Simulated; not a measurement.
# CsCl: a single-point run

Wanted: a converged single-point run for CsCl, and a check of what comes out. The structure is shown as the input types it.

Program: an electronic-structure code. Level of theory: density functional or hybrid calculation with the settings of its input, plane waves (as first typed). These are calculated values, not measurements.

## Step 1: The starting structure

The structure is cubic, space group Pm-3m (No. 221). Conventional cell: a = 4.141 Å, b = 4.141 Å, c = 4.141 Å, α = 90.00°, β = 90.00°, γ = 90.00°. Cs (site symmetry m-3m) has 8 Cl at 3.59 Å as nearest neighbours. Cl (site symmetry m-3m) is surrounded by 8 Cs at 3.59 Å.

The cell carries a charge of -2 e.

Structure file:

```
Cs Cl
1.0
     4.14068    0.00000    0.00000
     0.00000    4.14068    0.00000
     0.00000    0.00000    4.14068
Cs Cl
1 1
Direct
  0.00000 0.00000 0.00000
  0.50000 0.50000 0.50000
```

## Step 2: Running it

input.yaml

```yaml
crystal:
  lattice:
    - [4.1406758806, 0.0, 0.0]
    - [0.0, 4.1406758806, 0.0]
    - [0.0, 0.0, 4.1406758806]
  atoms:
    - { symbol: Cs, position: [0.0, 0.0, 0.0] }
    - { symbol: Cl, position: [0.5, 0.5, 0.5] }
kpoints:
  mp_grid: { grid: [4, 4, 4] }
hamiltonian:
  xc: pbe
scf:
  occupations: { method: fixed }
  n_extra_bands: 4
  max_iter: 61
output:
  forces: true
  stress: true
  eigenvalues: true
total_charge: -2
```

Command:

```sh
$ dft run input.yaml --threads 4 --pin off --max-ram 3686MiB --backend cpu --events-out ev --progress --plain --runs-dir out
```

What happens when this is run?

The run converged and reported no error, with warnings (band overlap at count, metallic iterate, unresolved pair at count). Its log warns: «a fill by count may have filled part of one level: at k-index 9 the highest filled band, 10.568453 eV, and the lowest empty band, 10.568453 eV, stand 1.954e-14 eV apart ...»

In the input, total_charge is -2. The net charge is not the one intended, so the run treats another number of electrons.

To check: delete total_charge (the default then holds).

Timing: the run behind this (2 atoms in its input) took 3.6 s on 4 threads (processor not recorded). The program was a development build.
